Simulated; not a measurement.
Cu Kα1 powder pattern (kinematic, no thermal factors).
```csv
2θ (°),relative intensity
13.69,1
20.75,1
23.96,100
27.59,7
27.81,15
28.56,1
39.57,40
39.73,20
45.02,1
46.65,15
46.93,32
49.06,6
56.96,3
57.45,7
62.91,12
63.14,7
64.55,2
64.89,3
65.01,3
71.68,6
72.01,13
76.60,3
77.03,3
77.24,7
85.22,4
85.64,2
89.96,4
```

The pattern is computed from a structure relaxed with DFT PBE, scalar-relativistic, plane waves, PAW. No spin polarisation. Its elements are Mg, Te, Zn.

Question: Give the structure.

Answer: Mg₃ZnTe₄.
Space group P-4m2 (No. 115). a = 4.533 Å, b = 4.533 Å, c = 12.924 Å, α = 90.00°, β = 90.00°, γ = 90.00°
```json
{"atom": "Mg", "site": "2e", "symmetry": "2mm.", "x": "0.0000", "y": "0.0000", "z": "0.7566"}
{"atom": "Mg", "site": "1c", "symmetry": "-4m2", "x": "0.5000", "y": "0.5000", "z": "0.5000"}
{"atom": "Zn", "site": "1b", "symmetry": "-4m2", "x": "0.5000", "y": "0.5000", "z": "0.0000"}
{"atom": "Te", "site": "2g", "symmetry": "2mm.", "x": "0.5000", "y": "0.0000", "z": "0.6283"}
{"atom": "Te", "site": "2g", "symmetry": "2mm.", "x": "0.5000", "y": "0.0000", "z": "0.1149"}
```

A pattern alone doesn't exclude other cells with like lines; this is the one computed.

The structure comes from a generated guess; another structure or a mixture of phases may lie lower.

Wall-clock times with 8 atoms in the input, where recorded: PBE cell relaxation, 71 s; PBE single point, 2.7 min. They ran on one thread of Intel Xeon 6975P-C (Granite Rapids). This isn't a like-for-like benchmark. The hosts were shared, so the times are rough. The program was a development build.
